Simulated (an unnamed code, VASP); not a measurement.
Two plane-wave programs on AgO

```
Ag O
1.0
     3.10827    0.00000    0.00000
     0.00000    3.10827    0.00000
     0.00000    0.00000    3.10827
Ag O
1 1
Direct
  0.00000 0.00000 0.00000
  0.50000 0.50000 0.50000
```

The cell was built by a generator and needn't be a form met in nature.

Alike in both runs: task relaxation of cell and atoms; functional PBE; k mesh 6 × 6 × 6; no spin polarisation.

|  | VASP | unnamed code |
| --- | --- | --- |
| version | VASP 6.6.1 | unnamed code |
| potentials or method | VASP PAW PBE potentials, release 64 (Ag, O) | PAW plane waves |
| plane-wave cutoff (eV) | 600 | 420 |
| occupations | fermi-dirac, width 0.1 eV | fermi-dirac |
| valence electrons in the cell | 17 | 25 |

VASP gave:

* gap on the k mesh at the Fermi level, each at its own relaxed structure (eV): none
* relaxed volume (Å³/atom): 12.05
* relaxed cell length with the largest relative difference (Å): 2.889
* energy change over the relaxation (meV/atom): -181

Which values does the unnamed code return?

gap on the k mesh at the Fermi level, each at its own relaxed structure (eV): none; relaxed volume (Å³/atom): 12.09; relaxed cell length with the largest relative difference (Å): 2.892; energy change over the relaxation (meV/atom): -176.

A gap of «none» marks a metal or a gap that the smearing closes. The two sets of potentials don't hold the same shells in valence.

Caveats: the volume moved by over 15 %; an odd number of electrons without spin polarisation forces a metal; a magnetic or distorted state may lie lower.
